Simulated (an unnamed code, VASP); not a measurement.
# AlGaP2 (generalised stacking fault on (111) (glide set) of a GaP-AlP solid solution): VASP beside the unnamed code, part 2 of 2

Aim: how closely do two programs agree when they are given the same cell, functional and k mesh? The cell is taken from a series of runs on this material, whose earlier steps may have relaxed, scaled, displaced or heated it; both programs get it as it stands.

VASP 6.6.1 and the unnamed code.

So far. Step 2 (VASP: single point, PBE, pair 1): The run ends at a pressure of 1.17 GPa, with forces up to 1.7 eV/Å. Step 3 (unnamed code: single point, PBE, pair 1): The run ends at a pressure of 1.24 GPa, with forces up to 1.7 eV/Å.

## Step 4: Side by side

Known differences besides the potentials themselves: the cutoff is 420 eV in the unnamed code and 500 eV in VASP (PREC = Accurate, projectors in real space). Total energies have different zeros and are not compared.

The two programs side by side:

```
              quantity  unnamed  VASP  difference
        pressure (GPa)    1.24   1.17       +0.07
gap on the k mesh (eV)   1.180  1.177      +0.003
```

Forces on 10 of the 72 atoms, those with the largest forces and the largest differences (eV/Å; atoms numbered as in POSCAR):

```csv
atom,"unnamed code x, y, z","VASP x, y, z"
Al1,"0.819, -0.024, -1.140","0.814, -0.025, -1.138"
Al3,"-0.105, -0.314, -1.272","-0.105, -0.316, -1.268"
Al4,"-0.595, 0.064, -1.512","-0.595, 0.064, -1.509"
P23,"0.405, 1.086, -0.233","0.392, 1.077, -0.232"
P26,"0.385, 0.043, 0.278","0.388, 0.035, 0.271"
P34,"-0.052, 0.364, 1.508","-0.056, 0.371, 1.508"
P36,"-0.031, -0.192, -0.180","-0.025, -0.201, -0.184"
P45,"0.285, -0.052, 1.677","0.283, -0.051, 1.679"
Ga64,"-0.141, -0.161, -1.711","-0.141, -0.161, -1.709"
Ga65,"-0.383, -0.213, -1.288","-0.383, -0.213, -1.288"
```

The forces differ by 3.3 meV/Å r.m.s., which is 0.7 % of the r.m.s. force of 0.440 eV/Å (both taken over all components). A gap on the mesh is an upper bound, since the band edges may lie between its points.

## Step 5: VASP: single point, PBE, pair 2

With cell and atoms fixed, the geometry can't cause a difference; cores, projectors, grids and the points listed under the comparison can.

Input file INCAR:

```
SYSTEM = AlGaP2
PREC = Accurate
ENCUT = 500
EDIFF = 1E-06
NELM = 120
ISMEAR = -1
SIGMA = 0.05
LREAL = Auto
ALGO = Normal
GGA = PE
NBANDS = 288
LORBIT = 11
LWAVE = .FALSE.
LCHARG = .FALSE.
ISIF = 2
LASPH = .TRUE.
GGA_COMPAT = .FALSE.
EFERMI = MIDGAP
NCORE = 2
```

Input file POSCAR:

```
AlGaP2
1.0
    6.6833100000      0.0000000000      0.0000000000
    0.0000000000     11.5758300000      0.0000000000
    0.0000000000      0.0000000000     19.1032600000
Al P Ga
18 36 18
Direct
    0.4965200000      0.1669100000      0.0249700000
    0.3450900000      0.9963500000      0.1859300000
    0.4854300000      0.4977200000      0.0168000000
    0.9820500000      0.3347500000      0.0261600000
    0.6731900000      0.3369900000      0.3441300000
    0.8325800000      0.1676700000      0.6754900000
    0.3421800000      0.9966200000      0.6830500000
    0.8274900000      0.8358300000      0.1837200000
    0.3090300000      0.6617500000      0.1830500000
    0.6826200000      0.6735000000      0.3500200000
    0.4980900000      0.4921900000      0.5140800000
    0.8390400000      0.4979200000      0.6748900000
    0.9974200000      0.3283700000      0.5174600000
    0.3296300000      0.3338300000      0.6847400000
    0.1646100000      0.1639100000      0.8477000000
    0.1658500000      0.8267600000      0.3547700000
    0.4960600000      0.8288400000      0.5165000000
    0.1785800000      0.8303900000      0.8458700000
    0.5119800000      0.1649800000      0.1477500000
    0.8354300000      0.1682800000      0.3124000000
    0.9843400000      0.9969300000      0.1471700000
    0.3343000000      0.9972200000      0.3108900000
    0.6641900000      0.9954000000      0.4734100000
    0.4913100000      0.5126100000      0.1520200000
    0.8318600000      0.5020400000      0.3076200000
    0.9945000000      0.3283300000      0.1466700000
    0.3260900000      0.3214000000      0.3081500000
    0.6800700000      0.3301300000      0.4657400000
    0.1681400000      0.1640800000      0.4731400000
    0.5059000000      0.1781200000      0.6365000000
    0.8390800000      0.1732100000      0.8041300000
    0.9965500000      0.0058400000      0.6401900000
    0.3225000000      0.0018700000      0.8035900000
    0.6728100000      0.9963800000      0.9697500000
    0.4997000000      0.8364000000      0.1447400000
    0.8219200000      0.8385800000      0.3105000000
    0.9955400000      0.6646700000      0.1433900000
    0.3340900000      0.6665800000      0.3124700000
    0.6542900000      0.6672900000      0.4763000000
    0.1631800000      0.4981000000      0.4809800000
    0.5005600000      0.4975300000      0.6413500000
    0.8424100000      0.5020500000      0.8064600000
    0.0061400000      0.3284300000      0.6385500000
    0.3568300000      0.3394900000      0.8090500000
    0.6683400000      0.3288400000      0.9734600000
    0.1564400000      0.1742600000      0.9730500000
    0.1733000000      0.8199300000      0.4720900000
    0.4916000000      0.8309600000      0.6357000000
    0.8195100000      0.8290900000      0.8073500000
    0.0042800000      0.6689000000      0.6359400000
    0.3524400000      0.6639900000      0.8036400000
    0.6780800000      0.6694100000      0.9747800000
    0.1572700000      0.4884400000      0.9677000000
    0.1790400000      0.8325400000      0.9711400000
    0.8323600000      0.1640000000      0.1847400000
    0.0023800000      0.9970600000      0.0212200000
    0.6670100000      0.0015100000      0.3494600000
    0.8339900000      0.5023900000      0.1882100000
    0.3435400000      0.3307500000      0.1873400000
    0.1549500000      0.1631500000      0.3500300000
    0.5105000000      0.1735900000      0.5170300000
    0.9909300000      0.9999100000      0.5141200000
    0.6737000000      0.0085000000      0.8473500000
    0.5015900000      0.8340500000      0.0253900000
    0.9983700000      0.6619300000      0.0201600000
    0.1662100000      0.4966500000      0.3484000000
    0.6664000000      0.3252400000      0.8493000000
    0.8377000000      0.8264900000      0.6755100000
    0.9985700000      0.6640900000      0.5191200000
    0.3305100000      0.6650500000      0.6813800000
    0.6564800000      0.6739400000      0.8475000000
    0.1580000000      0.5008700000      0.8407600000
```

Input file KPOINTS:

```
Automatic mesh
0
Gamma
1 1 1
0 0 0
```

PAW data sets: Al, P and Ga_d (PBE family, release 64).

On the command line:

```sh
> mpirun -np 8 vasp_gam
```

Numbers of over 12 decimals in the logs are rounded to 6 here.

The program printed:

```text
[... set-up lines as in an earlier step ...]
 entering main loop
       N       E                     dE             d eps       ncg     rms          rms(c)
DAV:   1     0.708686032754E+04    0.70869E+04   -0.18136E+05   592   0.214E+03
DAV:   2     0.165961225979E+04   -0.54272E+04   -0.52199E+04   584   0.633E+02
DAV:   3    -0.118717727053E+03   -0.17783E+04   -0.16591E+04   792   0.235E+02
DAV:   4    -0.342465984723E+03   -0.22375E+03   -0.21885E+03   752   0.839E+01
[...]
DAV:  16    -0.343988443328E+03   -0.84659E-05   -0.74067E-05   768   0.331E-02    0.561E-03
DAV:  17    -0.343988444357E+03   -0.10291E-05   -0.10800E-05   576   0.168E-02    0.371E-03
DAV:  18    -0.343988444501E+03   -0.14450E-06   -0.28505E-06   464   0.805E-03
   1 F= -.34398844E+03 E0= -.34398843E+03  d E =-.230697E-04
```

OUTCAR, selected parts (step 5):

```text
 POSITION                                       TOTAL-FORCE (eV/Angst)
 -----------------------------------------------------------------------------------
      3.31840      1.93212      0.47701        -0.159585     -0.397819     -1.581652
      2.30634     11.53358      3.55187        -1.396002      0.678424      0.508991
      3.24428      5.76152      0.32093         0.349917      0.270213     -0.033004
      6.56334      3.87501      0.49974         0.392535     -0.163997     -1.337363
      4.49914      3.90094      6.57400        -1.083492     -0.378073      0.222338
      5.56439      1.94092     12.90406        -0.434946      0.158592      1.107167
      2.28690     11.53670     13.04848        -0.489392      0.861176     -0.928538
      5.53037      9.67543      3.50965        -0.198165     -0.933240      0.753784
      2.06534      7.66031      3.49685         0.656710      1.798082      1.514940
      4.56216      7.79632      6.68652        -1.334688     -0.677869      0.657116
      3.32889      5.69751      9.82060         0.194546      0.171649      0.338525
      5.60756      5.76384     12.89260        -0.310793      0.103361      1.173552
      6.66607      3.80116      9.88517         0.264684      0.088733     -0.638228
      2.20302      3.86436     13.08077         0.351293      0.238426      0.157074
[...]
-----------------------------------------------------------------------------------
    total drift:                                0.007715      0.034381     -0.020666

  FREE ENERGIE OF THE ION-ELECTRON SYSTEM (eV)
  ---------------------------------------------------
  free  energy   TOTEN  =      -343.9884445013 eV

  energy  without entropy=     -343.9884214317  energy(sigma->0) =     -343.98843297
```

The run ends at a pressure of 1.73 GPa, with forces up to 3.0 eV/Å.

## Step 6: unnamed code: single point, PBE, pair 2

The same cell, functional, mesh and smearing now go to the unnamed code, which takes its cutoff from its data sets.

The cell is taken from a series of runs on this material, whose earlier steps may have relaxed, scaled, displaced or heated it; both programs get it as it stands.

Input file input.yaml:

```yaml
crystal:
  lattice:
    - [6.68331, 0.0, 0.0]
    - [0.0, 11.57583, 0.0]
    - [0.0, 0.0, 19.10326]
  atoms:
    - { symbol: Al, position: [0.49652, 0.16691, 0.02497] }
    - { symbol: P, position: [0.51198, 0.16498, 0.14775] }
    - { symbol: Ga, position: [0.83236, 0.164, 0.18474] }
    - { symbol: P, position: [0.83543, 0.16828, 0.3124] }
    - { symbol: Ga, position: [0.00238, 0.99706, 0.02122] }
    - { symbol: P, position: [0.98434, 0.99693, 0.14717] }
    - { symbol: Al, position: [0.34509, 0.99635, 0.18593] }
    - { symbol: P, position: [0.3343, 0.99722, 0.31089] }
    - { symbol: Ga, position: [0.66701, 0.00151, 0.34946] }
    - { symbol: P, position: [0.66419, 0.9954, 0.47341] }
    - { symbol: Al, position: [0.48543, 0.49772, 0.0168] }
    - { symbol: P, position: [0.49131, 0.51261, 0.15202] }
    - { symbol: Ga, position: [0.83399, 0.50239, 0.18821] }
    - { symbol: P, position: [0.83186, 0.50204, 0.30762] }
    - { symbol: Al, position: [0.98205, 0.33475, 0.02616] }
    - { symbol: P, position: [0.9945, 0.32833, 0.14667] }
    - { symbol: Ga, position: [0.34354, 0.33075, 0.18734] }
    - { symbol: P, position: [0.32609, 0.3214, 0.30815] }
    - { symbol: Al, position: [0.67319, 0.33699, 0.34413] }
    - { symbol: P, position: [0.68007, 0.33013, 0.46574] }
    - { symbol: Ga, position: [0.15495, 0.16315, 0.35003] }
    - { symbol: P, position: [0.16814, 0.16408, 0.47314] }
    - { symbol: Ga, position: [0.5105, 0.17359, 0.51703] }
    - { symbol: P, position: [0.5059, 0.17812, 0.6365] }
    - { symbol: Al, position: [0.83258, 0.16767, 0.67549] }
    - { symbol: P, position: [0.83908, 0.17321, 0.80413] }
    - { symbol: Ga, position: [0.99093, 0.99991, 0.51412] }
    - { symbol: P, position: [0.99655, 0.00584, 0.64019] }
    - { symbol: Al, position: [0.34218, 0.99662, 0.68305] }
    - { symbol: P, position: [0.3225, 0.00187, 0.80359] }
    - { symbol: Ga, position: [0.6737, 0.0085, 0.84735] }
    - { symbol: P, position: [0.67281, 0.99638, 0.96975] }
    - { symbol: Ga, position: [0.50159, 0.83405, 0.02539] }
    - { symbol: P, position: [0.4997, 0.8364, 0.14474] }
    - { symbol: Al, position: [0.82749, 0.83583, 0.18372] }
    - { symbol: P, position: [0.82192, 0.83858, 0.3105] }
    - { symbol: Ga, position: [0.99837, 0.66193, 0.02016] }
    - { symbol: P, position: [0.99554, 0.66467, 0.14339] }
    - { symbol: Al, position: [0.30903, 0.66175, 0.18305] }
    - { symbol: P, position: [0.33409, 0.66658, 0.31247] }
    - { symbol: Al, position: [0.68262, 0.6735, 0.35002] }
    - { symbol: P, position: [0.65429, 0.66729, 0.4763] }
    - { symbol: Ga, position: [0.16621, 0.49665, 0.3484] }
    - { symbol: P, position: [0.16318, 0.4981, 0.48098] }
    - { symbol: Al, position: [0.49809, 0.49219, 0.51408] }
    - { symbol: P, position: [0.50056, 0.49753, 0.64135] }
    - { symbol: Al, position: [0.83904, 0.49792, 0.67489] }
    - { symbol: P, position: [0.84241, 0.50205, 0.80646] }
    - { symbol: Al, position: [0.99742, 0.32837, 0.51746] }
    - { symbol: P, position: [0.00614, 0.32843, 0.63855] }
    - { symbol: Al, position: [0.32963, 0.33383, 0.68474] }
    - { symbol: P, position: [0.35683, 0.33949, 0.80905] }
    - { symbol: Ga, position: [0.6664, 0.32524, 0.8493] }
    - { symbol: P, position: [0.66834, 0.32884, 0.97346] }
    - { symbol: Al, position: [0.16461, 0.16391, 0.8477] }
    - { symbol: P, position: [0.15644, 0.17426, 0.97305] }
    - { symbol: Al, position: [0.16585, 0.82676, 0.35477] }
    - { symbol: P, position: [0.1733, 0.81993, 0.47209] }
    - { symbol: Al, position: [0.49606, 0.82884, 0.5165] }
    - { symbol: P, position: [0.4916, 0.83096, 0.6357] }
    - { symbol: Ga, position: [0.8377, 0.82649, 0.67551] }
    - { symbol: P, position: [0.81951, 0.82909, 0.80735] }
    - { symbol: Ga, position: [0.99857, 0.66409, 0.51912] }
    - { symbol: P, position: [0.00428, 0.6689, 0.63594] }
    - { symbol: Ga, position: [0.33051, 0.66505, 0.68138] }
    - { symbol: P, position: [0.35244, 0.66399, 0.80364] }
    - { symbol: Ga, position: [0.65648, 0.67394, 0.8475] }
    - { symbol: P, position: [0.67808, 0.66941, 0.97478] }
    - { symbol: Ga, position: [0.158, 0.50087, 0.84076] }
    - { symbol: P, position: [0.15727, 0.48844, 0.9677] }
    - { symbol: Al, position: [0.17858, 0.83039, 0.84587] }
    - { symbol: P, position: [0.17904, 0.83254, 0.97114] }
kpoints:
  mp_grid: { grid: [1, 1, 1] }
hamiltonian:
  xc: pbe
scf:
  occupations: { method: fermi_dirac, width: 0.05 }
output:
  forces: true
  eigenvalues: true
  populations: true
  stress: true
```

On the command line:

```sh
> dft run input.yaml --threads 8 --pin off --max-ram 15872MiB --backend cpu --events-out ev --progress --plain --runs-dir out
```

The program printed:

```text
[...]
Crystal: 72 atoms, lattice volume = 1477.921 Å³
Basis set: ecut = 420 eV, 28923 PW (Γ), exchange–correlation on 90×160×256 points (8 copies of the dense FFT grid, shifted against one another)
Bands: 306, of which v1, the nominal top of the filled ones, is band 234 counted from 1 (233 counted from 0)
Symmetry: 1 space group operations
[...]
k-points: 1
[...]
--- Löwdin populations: 72 sites ---
  site symbol       q [e]
     0     Al      2.6175
     1      P      5.1649
     2     Ga     12.9354
     3      P      5.0919
     4     Ga     12.9387
     5      P      5.1815
     6     Al      2.5806
     7      P      5.1763
[...]
68     Ga     12.9334
    69      P      5.1958
    70     Al      2.5893
    71      P      5.1169
  spilling = 0.004430 (of n_electrons = 468.000000)
[key lines of the parts left out:]
SCF converged after 9 iterations
Free energy (F): -105004.917651 eV
Fermi energy:    6.885292 eV
P = ⅓ Tr σ = 1.8006 GPa (18.006 kbar)
```

It took 9.6 s on 8 threads of Arm Neoverse V1, shared host; peak memory 1.6 GiB.

For the gap on the k-mesh, step 4 gave 1.18; this run, with other positions, gives 1.17.

## Step 7: Side by side

The two programs side by side:

```
              quantity  unnamed  VASP  difference
        pressure (GPa)    1.80   1.73       +0.07
gap on the k mesh (eV)   1.166  1.164      +0.002
```

Forces on 9 of the 72 atoms, those with the largest forces and the largest differences (eV/Å; atoms numbered as in POSCAR):

```
atom         unnamed x, y, z            VASP x, y, z
 Al9     0.657, 1.808, 1.519     0.657, 1.798, 1.515
 P21    1.931, 0.381, -0.760    1.924, 0.375, -0.751
 P24   1.032, -2.308, -1.686   1.025, -2.301, -1.690
 P44  -1.947, -0.879, -0.675  -1.931, -0.880, -0.681
 P49    1.716, 1.351, -1.033    1.713, 1.342, -1.026
 P51   -1.812, 0.028, -0.146   -1.790, 0.034, -0.140
Ga68    -0.924, 1.222, 1.133    -0.919, 1.215, 1.128
Ga71    1.243, -1.150, 1.219    1.233, -1.137, 1.209
Ga72     1.058, 0.028, 0.998     1.037, 0.028, 0.990
```

The forces differ by 5.2 meV/Å r.m.s., which is 0.7 % of the r.m.s. force of 0.783 eV/Å (both taken over all components). A gap on the mesh is an upper bound, since the band edges may lie between its points.

## Step 8: What came out

| Item | Value |
| --- | --- |
| r.m.s. force difference (single point, PBE, pair 1) | 0.75 % of the r.m.s. force |
| r.m.s. force difference (single point, PBE, pair 2) | 0.67 % of the r.m.s. force |

What this shows: The r.m.s. force difference is 0.75 % of the r.m.s. force (single point, PBE, pair 1), within the 3 % picked in this series as the mark of a large difference. Such differences can come from data sets, numerical settings and the points named under the comparisons, not from the functional's error against experiment.

[Lines on the potential files, build, host, timing and source positions are cut from VASP's logs without a mark.]

[Logs are printed without paths, hosts, clocks, repeated set-up lines and the standing remarks that a program may print on its own settings, such as how far it seeks lower states.]

[Hosts, paths, dates, database ids (printed as entryN), source tags and the programs' standing remarks are cut or masked in the printed files.]

[VASP runs that did not converge can be left out without a line of their own.]
